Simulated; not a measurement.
# CoAs: reading a single point

```
Co As
1.0
     5.50190    0.00000    0.00000
     0.00000    3.50477    0.00000
     0.00000    0.00000    5.87391
Co As
4 4
Direct
  0.05000 0.25000 0.21000
  0.45000 0.75000 0.71000
  0.55000 0.25000 0.29000
  0.95000 0.75000 0.79000
  0.21000 0.25000 0.58000
  0.29000 0.75000 0.08000
  0.71000 0.25000 0.92000
  0.79000 0.75000 0.42000
```

Level: PBE, no spin polarisation; 420 eV; 6×10×6 Γ-centred mesh; fermi-dirac occupations (width 0.1 eV); the program, fixed geometry.

Problem. What does the stress say?

Solution. The pressure is -3.2 GPa (compression positive), so with the atoms held at these fractions the cell would first shrink; the forces are large, so a full relaxation may end otherwise. The principal stresses -8.2, -1.6, 0.2 GPa differ, so its shape would change too.

Problem. Describe some of the short contacts.

Solution. Co–As at 2.32 Å: least valence density 0.54 e/Å³ and ELF 0.40 there. These are pseudo-fields; inside the PAW spheres they differ from the all-electron ones.

Problem. Is it stable against the elements?

Solution. -0.17 eV an atom against the elements' usual phases (free molecules for gases, crystals otherwise, with no correction for O₂ or N₂), so it is bound against them; other compounds may still compete. Relaxing would lower it.

Problem. Is there a gap?

Solution. It is a metal, with about 6.2 states/eV a cell as the mean within 0.25 eV of the Fermi level, mostly Co d (74 %) and As p (18 %).

Origin: a known structure type with other elements, at an estimated volume, so it need not be a known compound. Caveats: no spin polarisation, so a magnetic state may lie lower.

Timing: the run behind this (8 atoms in its input) took 5.3 min of wall time on one thread (processor not recorded). The program was a development build.
